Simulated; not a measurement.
Band table of CuH

```
CELL_PARAMETERS angstrom
2.86118 0.00000 0.00000
-1.43059 2.47785 0.00000
0.00000 0.00000 4.57396
ATOMIC_POSITIONS crystal
Cu 0.33333 0.66667 0.99761
Cu 0.66667 0.33333 0.49761
H 0.33333 0.66667 0.37839
H 0.66667 0.33333 0.87839
```

Atom numbers follow the list: Cu1, Cu2, H3, H4.

The structure comes from a relaxation in the same program, started in the wurtzite type, and has space group P6_3mc. Whether it is a known phase or the ground state wasn't checked.

These are results of DFT, PBE, all-electron LAPW, scalar-relativistic, not measurements.

Sampling and basis: a Γ-centred 12×12×7 k mesh, Fermi–Dirac smearing of 0.05 eV, basis error target 0.5 meV/atom, no spin polarisation.

Path points, in fractions of the reciprocal vectors: Γ (0.000, 0.000, 0.000), M (0.500, 0.000, 0.000), K (0.333, 0.333, 0.000), A (0.000, 0.000, 0.500), L (0.500, 0.000, 0.500), H (0.333, 0.333, 0.500). Levels in eV from the valence-band top; bands 9 to 22, counted from the lowest band of the run. The gap is 0.58 eV, indirect from the line K (0.333, 0.333, 0)–Γ to Γ.

```
# k(1/Å) point b9 b10 b11 b12 b13 b14 b15 b16 b17 b18 b19 b20 b21 b22
0.000 Γ -11.29 -7.63 -3.35 -3.34 -3.34 -3.20 -3.20 -2.99 -2.99 -2.98 -2.44 -2.44 0.58 9.29
0.158 - -11.20 -7.58 -3.42 -3.31 -3.29 -3.23 -3.17 -3.14 -3.01 -3.01 -2.44 -2.18 0.61 9.17
0.317 - -10.94 -7.45 -3.55 -3.42 -3.25 -3.23 -3.21 -3.09 -3.05 -3.05 -2.42 -1.70 0.72 8.57
0.475 - -10.51 -7.27 -3.76 -3.54 -3.32 -3.18 -3.15 -3.08 -3.03 -2.97 -2.40 -1.17 0.94 7.01
0.634 - -9.95 -7.07 -3.97 -3.63 -3.34 -3.23 -3.19 -2.96 -2.88 -2.82 -2.38 -0.70 1.35 5.18
0.792 - -9.30 -6.90 -4.14 -3.73 -3.30 -3.29 -3.24 -2.78 -2.71 -2.67 -2.36 -0.37 1.97 3.59
0.951 - -8.63 -6.79 -4.24 -3.85 -3.35 -3.27 -3.22 -2.57 -2.54 -2.52 -2.35 -0.38 2.23 3.12
1.109 - -8.08 -6.77 -4.25 -3.97 -3.38 -3.25 -3.17 -2.48 -2.40 -2.34 -2.22 -0.91 2.13 3.86
1.268 M -7.85 -6.78 -4.22 -4.04 -3.39 -3.23 -3.15 -2.45 -2.36 -2.34 -1.90 -1.42 2.25 4.10
1.359 - -7.83 -6.78 -4.22 -4.03 -3.40 -3.24 -3.14 -2.45 -2.38 -2.34 -1.86 -1.40 2.26 4.13
1.451 - -7.78 -6.78 -4.20 -4.00 -3.42 -3.26 -3.12 -2.45 -2.41 -2.36 -1.77 -1.34 2.30 4.21
1.542 - -7.70 -6.80 -4.17 -3.96 -3.45 -3.30 -3.10 -2.46 -2.45 -2.37 -1.62 -1.26 2.34 4.36
1.634 - -7.60 -6.82 -4.14 -3.90 -3.47 -3.34 -3.06 -2.51 -2.46 -2.39 -1.41 -1.16 2.31 4.54
1.725 - -7.47 -6.85 -4.12 -3.84 -3.49 -3.38 -3.01 -2.56 -2.47 -2.41 -1.15 -1.05 2.09 4.44
1.817 - -7.34 -6.90 -4.10 -3.79 -3.50 -3.41 -2.96 -2.59 -2.50 -2.42 -0.93 -0.88 1.63 4.28
1.908 - -7.20 -6.97 -4.09 -3.75 -3.49 -3.45 -2.92 -2.60 -2.53 -2.43 -0.79 -0.64 1.12 4.40
2.000 K -7.07 -7.07 -4.09 -3.74 -3.47 -3.47 -2.91 -2.57 -2.57 -2.43 -0.63 -0.63 0.89 4.68
2.183 - -7.42 -6.87 -4.08 -3.79 -3.51 -3.41 -2.96 -2.67 -2.47 -2.43 -1.32 -0.27 1.54 3.91
2.366 - -7.99 -6.78 -4.05 -3.91 -3.51 -3.32 -3.07 -2.78 -2.43 -2.41 -1.94 0.00 2.74 3.53
2.549 - -8.75 -6.81 -3.97 -3.97 -3.46 -3.24 -3.19 -2.89 -2.53 -2.42 -2.32 -0.08 2.79 4.08
2.732 - -9.55 -6.95 -3.90 -3.86 -3.37 -3.29 -3.14 -3.01 -2.73 -2.63 -2.39 -0.43 1.77 5.38
2.915 - -10.27 -7.17 -3.75 -3.71 -3.30 -3.25 -3.11 -3.09 -2.95 -2.87 -2.40 -0.93 1.11 7.11
3.098 - -10.82 -7.40 -3.58 -3.51 -3.26 -3.21 -3.17 -3.12 -3.05 -3.02 -2.42 -1.53 0.77 8.48
3.281 - -11.17 -7.56 -3.44 -3.31 -3.28 -3.25 -3.17 -3.16 -3.03 -3.00 -2.44 -2.11 0.62 9.13
3.464 Γ -11.29 -7.63 -3.35 -3.34 -3.34 -3.20 -3.20 -2.99 -2.99 -2.98 -2.44 -2.44 0.58 9.29
3.550 - -11.26 -7.67 -3.36 -3.35 -3.35 -3.20 -3.20 -3.06 -2.98 -2.98 -2.45 -2.45 0.76 9.26
3.636 - -11.18 -7.80 -3.39 -3.36 -3.36 -3.23 -3.22 -3.22 -2.95 -2.95 -2.45 -2.45 1.22 9.16
3.721 - -11.05 -8.02 -3.43 -3.43 -3.38 -3.38 -3.24 -3.24 -2.90 -2.90 -2.46 -2.46 1.89 8.97
3.807 - -10.87 -8.30 -3.59 -3.49 -3.39 -3.39 -3.27 -3.27 -2.84 -2.84 -2.47 -2.47 2.68 8.69
3.893 - -10.64 -8.63 -3.70 -3.55 -3.40 -3.40 -3.30 -3.30 -2.78 -2.78 -2.49 -2.49 3.55 8.29
3.979 - -10.37 -8.99 -3.75 -3.62 -3.40 -3.40 -3.33 -3.33 -2.72 -2.72 -2.52 -2.52 4.47 7.75
4.065 - -10.06 -9.36 -3.75 -3.68 -3.39 -3.39 -3.36 -3.36 -2.66 -2.66 -2.56 -2.56 5.38 7.07
4.151 A -9.72 -9.72 -3.73 -3.73 -3.38 -3.38 -3.38 -3.38 -2.61 -2.61 -2.61 -2.61 6.26 6.26
4.309 - -9.64 -9.64 -3.76 -3.76 -3.38 -3.38 -3.35 -3.35 -2.61 -2.61 -2.59 -2.59 6.30 6.30
4.468 - -9.41 -9.41 -3.84 -3.84 -3.40 -3.40 -3.28 -3.28 -2.61 -2.61 -2.55 -2.55 6.38 6.38
4.626 - -9.04 -9.04 -3.95 -3.95 -3.42 -3.42 -3.18 -3.18 -2.62 -2.62 -2.48 -2.48 6.31 6.31
4.785 - -8.56 -8.56 -4.07 -4.07 -3.42 -3.42 -3.07 -3.07 -2.60 -2.60 -2.41 -2.41 5.63 5.63
4.943 - -8.03 -8.03 -4.18 -4.18 -3.36 -3.36 -2.99 -2.99 -2.55 -2.55 -2.32 -2.32 4.35 4.35
5.102 - -7.55 -7.55 -4.26 -4.26 -3.22 -3.22 -2.95 -2.95 -2.48 -2.48 -2.24 -2.24 2.99 2.99
5.260 - -7.21 -7.21 -4.30 -4.30 -3.05 -3.05 -2.94 -2.94 -2.41 -2.41 -2.13 -2.13 1.92 1.92
5.419 L -7.08 -7.08 -4.32 -4.32 -2.96 -2.96 -2.94 -2.94 -2.39 -2.39 -2.07 -2.07 1.49 1.49
5.510 - -7.07 -7.07 -4.31 -4.31 -3.05 -3.05 -2.88 -2.88 -2.40 -2.40 -2.01 -2.01 1.51 1.51
5.602 - -7.05 -7.05 -4.28 -4.28 -3.17 -3.17 -2.86 -2.86 -2.42 -2.42 -1.84 -1.84 1.56 1.56
5.693 - -7.00 -7.00 -4.23 -4.23 -3.29 -3.29 -2.87 -2.87 -2.44 -2.44 -1.62 -1.62 1.65 1.65
5.785 - -6.95 -6.95 -4.17 -4.17 -3.41 -3.41 -2.89 -2.89 -2.45 -2.45 -1.37 -1.37 1.78 1.78
5.876 - -6.89 -6.89 -4.10 -4.10 -3.52 -3.52 -2.91 -2.91 -2.46 -2.46 -1.12 -1.12 1.96 1.96
5.968 - -6.84 -6.84 -4.01 -4.01 -3.62 -3.62 -2.92 -2.92 -2.47 -2.47 -0.88 -0.88 2.19 2.19
6.059 - -6.81 -6.81 -3.92 -3.92 -3.72 -3.72 -2.93 -2.93 -2.48 -2.48 -0.71 -0.71 2.48 2.48
6.151 H -6.79 -6.79 -3.85 -3.85 -3.79 -3.79 -2.92 -2.92 -2.49 -2.49 -0.63 -0.63 2.74 2.74
6.334 - -6.87 -6.87 -4.00 -4.00 -3.64 -3.64 -2.95 -2.95 -2.46 -2.46 -0.95 -0.95 2.61 2.61
6.517 - -7.14 -7.14 -4.12 -4.12 -3.52 -3.52 -3.00 -3.00 -2.41 -2.41 -1.58 -1.58 3.23 3.23
6.700 - -7.62 -7.62 -4.16 -4.16 -3.48 -3.48 -3.02 -3.02 -2.41 -2.41 -2.08 -2.08 4.27 4.27
6.883 - -8.23 -8.23 -4.11 -4.11 -3.47 -3.47 -3.03 -3.03 -2.51 -2.51 -2.34 -2.34 5.41 5.41
7.066 - -8.82 -8.82 -4.00 -4.00 -3.45 -3.45 -3.12 -3.12 -2.60 -2.60 -2.45 -2.45 6.22 6.22
7.249 - -9.31 -9.31 -3.87 -3.87 -3.41 -3.41 -3.25 -3.25 -2.62 -2.62 -2.53 -2.53 6.40 6.40
7.432 - -9.62 -9.62 -3.77 -3.77 -3.39 -3.39 -3.35 -3.35 -2.61 -2.61 -2.59 -2.59 6.32 6.32
7.615 A -9.72 -9.72 -3.73 -3.73 -3.38 -3.38 -3.38 -3.38 -2.61 -2.61 -2.61 -2.61 6.26 6.26
```

Run time: the run behind this (4 atoms in its input) took 67 s of wall time on one thread (processor not recorded). The program was a development build.
